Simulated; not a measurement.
# Electrostatic potentials at the O nuclei in TaNO under strain

Cell: a structure deposited in the COD, relaxed with PBE at fixed cell and then changed (z compressed by 1 %, ions relaxed).

```
CELL_PARAMETERS angstrom
6.49310 -1.94545 0.00000
6.49310 1.94545 0.00000
-2.01263 0.00000 6.35302
ATOMIC_POSITIONS crystal
Ta 0.60242 0.60242 0.20512
Ta 0.39758 0.39758 0.79488
Ta 0.30955 0.30955 0.19447
Ta 0.69045 0.69045 0.80553
N 0.75992 0.75992 0.14931
N 0.24008 0.24008 0.85069
N 0.44545 0.44545 0.13857
N 0.55455 0.55455 0.86143
O 0.13368 0.13368 0.20923
O 0.86632 0.86632 0.79077
O 0.35920 0.35920 0.49411
O 0.64080 0.64080 0.50589
```

Sites (sets of like atoms) are named by element and the number of their first atom in this list.

Method: Kohn–Sham DFT, PBE, plane waves and PAW, scalar-relativistic, 420 eV cutoff, Γ-centred 8×8×5 k-points, Fermi–Dirac smearing 0.02 eV.

The potential at a nucleus is that of all electrons and the other nuclei. A higher potential binds the core electrons more strongly, so differences between sites of one element are the initial-state part of core-level shifts.

(1) Rank the O sites by the potential at the nucleus, lowest first, and give each against the lowest.
A. atom 11: 2 Ta at 1.90–1.91 Å, angle 176°
B. atom 9: 3 Ta at 1.99–2.32 Å

Answers

(1) A (0.00 V), B (0.23 V).

At this changed cell the PBE pressure is 6 GPa.

The run behind this (12 atoms in its input) needed 33 s (wall time) on 4 threads of Intel Xeon 6975P-C (Granite Rapids), with a peak memory of 1.1 GiB. Launch command: `dft run input.yaml --threads 4 --pin off --max-ram 8192MiB --backend cpu --events-out ev --progress --plain --runs-dir out`. The host was shared, and the program was a development build.
